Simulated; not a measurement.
Geometry optimisation: input, command and trajectory.

```yaml
crystal:
  lattice:
    - [3.5148114527, 0.0, 0.0]
    - [-1.7574057264, 3.0439160076, 0.0]
    - [0.0, 0.0, 3.7095187526]
  atoms:
    - { symbol: Pt, position: [0.0, 0.0, 0.0] }
    - { symbol: C, position: [0.0, 0.0, 0.5] }
    - { symbol: C, position: [0.3333333333, 0.6666666667, 0.0] }
    - { symbol: C, position: [0.6666666667, 0.3333333333, 0.0] }
basis:
  ecutwfc: 420
kpoints:
  mp_grid: { grid: [6, 6, 6] }
hamiltonian:
  xc: pbe
scf:
  occupations: { method: gaussian, width: 0.1 }
  lower_state_search: "off"
output:
  forces: true
  stress: true
  eigenvalues: true
relax:
  adjacent_minimum: "off"
  f_tol: 0.04
  max_steps: 70
  cell: { stress_tol: 0.4 }
```

```bash
dft run input.yaml --threads 1 --pin off --max-ram 2560MiB --backend cpu --events-out ev --progress --plain --runs-dir out
```

The calculation used DFT PBE, scalar-relativistic, plane waves, PAW.

Of 10 frames 10 are shown, positions in Å and forces in eV/Å; the SCF threshold varies from step to step. Steps run on the plane waves of an earlier cell, with a Pulay correction in the pressure. The basis is chosen afresh for the last frame, the zero of the energies, and at times for earlier ones too; energy and pressure step there, also at an unchanged geometry. Here that happened at step 8 (-19 meV/atom, 1.6 GPa); the frames before carry an error of that size.

```xyz
4
Lattice="3.5148 0.0000 0.0000 -1.7574 3.0439 0.0000 0.0000 0.0000 3.7095" Properties=species:S:1:pos:R:3:forces:R:3 pbc="T T T" step=1 free_energy_over_end_meV_per_atom=392.67 pressure_GPa=58.73
Pt    0.0000    0.0000    0.0000    0.0000    0.0000    0.0000
C     0.0000    0.0000    1.8548    0.0000    0.0000    0.0000
C     0.0000    2.0293    0.0000    0.0000    0.0000    0.0000
C     1.7574    1.0146    0.0000    0.0000    0.0000    0.0000
4
Lattice="3.6721 0.0000 0.0000 -1.8360 3.1801 0.0000 0.0000 0.0000 3.8904" Properties=species:S:1:pos:R:3:forces:R:3 pbc="T T T" step=2 free_energy_over_end_meV_per_atom=89.48 pressure_GPa=15.19
Pt    0.0000    0.0000    0.0000    0.0000    0.0000    0.0000
C     0.0000    0.0000    1.9452    0.0000    0.0000    0.0000
C     0.0000    2.1201    0.0000    0.0000    0.0000    0.0000
C     1.8360    1.0600    0.0000    0.0000    0.0000    0.0000
4
Lattice="3.7423 0.0000 0.0000 -1.8711 3.2409 0.0000 0.0000 0.0000 3.9455" Properties=species:S:1:pos:R:3:forces:R:3 pbc="T T T" step=3 free_energy_over_end_meV_per_atom=50.47 pressure_GPa=6.25
Pt    0.0000    0.0000    0.0000    0.0000    0.0000    0.0000
C     0.0000    0.0000    1.9727    0.0000    0.0000    0.0000
C     0.0000    2.1606    0.0000    0.0000    0.0000    0.0000
C     1.8711    1.0803    0.0000    0.0000    0.0000    0.0000
4
Lattice="3.8290 0.0000 0.0000 -1.9145 3.3161 0.0000 0.0000 0.0000 3.9533" Properties=species:S:1:pos:R:3:forces:R:3 pbc="T T T" step=4 free_energy_over_end_meV_per_atom=29.87 pressure_GPa=0.71
Pt    0.0000    0.0000    0.0000    0.0000    0.0000    0.0000
C     0.0000    0.0000    1.9766    0.0000    0.0000    0.0000
C     0.0000    2.2107    0.0000    0.0000    0.0000    0.0000
C     1.9145    1.1054    0.0000    0.0000    0.0000    0.0000
4
Lattice="3.9613 0.0000 0.0000 -1.9806 3.4306 0.0000 0.0000 0.0000 3.8500" Properties=species:S:1:pos:R:3:forces:R:3 pbc="T T T" step=5 free_energy_over_end_meV_per_atom=25.57 pressure_GPa=-2.04
Pt    0.0000    0.0000    0.0000    0.0000    0.0000    0.0000
C     0.0000    0.0000    1.9250    0.0000    0.0000    0.0000
C     0.0000    2.2870    0.0000    0.0000    0.0000    0.0000
C     1.9806    1.1435    0.0000    0.0000    0.0000    0.0000
4
Lattice="3.8948 0.0000 0.0000 -1.9474 3.3730 0.0000 0.0000 0.0000 3.8926" Properties=species:S:1:pos:R:3:forces:R:3 pbc="T T T" step=6 free_energy_over_end_meV_per_atom=20.57 pressure_GPa=0.22
Pt    0.0000    0.0000    0.0000    0.0000    0.0000    0.0000
C     0.0000    0.0000    1.9463    0.0000    0.0000    0.0000
C     0.0000    2.2487    0.0000    0.0000    0.0000    0.0000
C     1.9474    1.1243    0.0000    0.0000    0.0000    0.0000
4
Lattice="3.9086 0.0000 0.0000 -1.9543 3.3850 0.0000 0.0000 0.0000 3.8808" Properties=species:S:1:pos:R:3:forces:R:3 pbc="T T T" step=7 free_energy_over_end_meV_per_atom=20.30 pressure_GPa=0.00
Pt    0.0000    0.0000    0.0000    0.0000    0.0000    0.0000
C     0.0000    0.0000    1.9404    0.0000    0.0000    0.0000
C     0.0000    2.2566    0.0000    0.0000    0.0000    0.0000
C     1.9543    1.1283    0.0000    0.0000    0.0000    0.0000
4
Lattice="3.9086 0.0000 0.0000 -1.9543 3.3850 0.0000 0.0000 0.0000 3.8808" Properties=species:S:1:pos:R:3:forces:R:3 pbc="T T T" step=8 free_energy_over_end_meV_per_atom=1.00 pressure_GPa=1.64
Pt    0.0000    0.0000    0.0000    0.0000    0.0000    0.0000
C     0.0000    0.0000    1.9404    0.0000    0.0000    0.0000
C     0.0000    2.2566    0.0000    0.0000    0.0000    0.0000
C     1.9543    1.1283    0.0000    0.0000    0.0000    0.0000
4
Lattice="3.9308 0.0000 0.0000 -1.9654 3.4041 0.0000 0.0000 0.0000 3.8806" Properties=species:S:1:pos:R:3:forces:R:3 pbc="T T T" step=9 free_energy_over_end_meV_per_atom=0.25 pressure_GPa=0.30
Pt    0.0000    0.0000    0.0000    0.0000    0.0000    0.0000
C     0.0000    0.0000    1.9403    0.0000    0.0000    0.0000
C     0.0000    2.2694    0.0000    0.0000    0.0000    0.0000
C     1.9654    1.1347    0.0000    0.0000    0.0000    0.0000
4
Lattice="3.9308 0.0000 0.0000 -1.9654 3.4041 0.0000 0.0000 0.0000 3.8806" Properties=species:S:1:pos:R:3:forces:R:3 pbc="T T T" step=10 free_energy_over_end_meV_per_atom=0.00 pressure_GPa=0.29
Pt    0.0000    0.0000    0.0000    0.0000    0.0000    0.0000
C     0.0000    0.0000    1.9403    0.0000    0.0000    0.0000
C     0.0000    2.2694    0.0000    0.0000    0.0000    0.0000
C     1.9654    1.1347    0.0000    0.0000    0.0000    0.0000
```

The start puts this composition into another compound's structure type, which needn't suit it. The cell swells from 9.9 to 13.0 Å³ an atom, so the end can be far from any stable crystal. At the end the space group is P6/mmm (tolerance 0.05 Å).

The run took 18 s on 1 thread of Arm Neoverse V1, on a shared host, peak memory 0.32 GiB.

The k mesh is coarse. Spin–orbit coupling is left out, which can shift energies with elements as heavy as these.